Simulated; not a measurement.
The cell below derives from a database structure.

Input and command of a plane-wave DFT calculation:

```yaml
crystal:
  lattice:
    - [3.0613173791, 0.0, 0.0]
    - [0.0, 3.0613173791, 0.0]
    - [0.0, 0.0, 3.4025612611]
  atoms:
    - { symbol: Nb, position: [0.0, 0.0, 0.0] }
    - { symbol: Ru, position: [0.5, 0.5, 0.5] }
basis:
  ecutwfc: 420
kpoints:
  mp_grid: { grid: [18, 18, 16] }
hamiltonian:
  xc: pbe
scf:
  occupations: { method: gaussian, width: 0.1 }
output:
  forces: true
  stress: true
  eigenvalues: true
  write_density: true
  write_potential: true
  elf: true
  volumetric_format: npy
relax:
  adjacent_minimum: "off"
  f_tol: 0.01
  max_steps: 80
  cell: { stress_tol: 0.05 }
```

```bash
dft run input.yaml --threads 1 --pin off --max-ram 2560MiB --backend cpu --events-out ev --progress --plain --runs-dir out
```

Processor: Intel(R) Xeon(R) Platinum 8488C (Sapphire Rapids), 1 thread, on a host shared with other jobs.

Question: How long does it run, and how much memory does it take?

Answer: About 73 s, peak memory 0.59 GiB. It solves 19 bands at 495 k points (after reduction by symmetry) with about 643 plane waves (on the last cell), in 25 SCF iterations over 4 ionic steps.
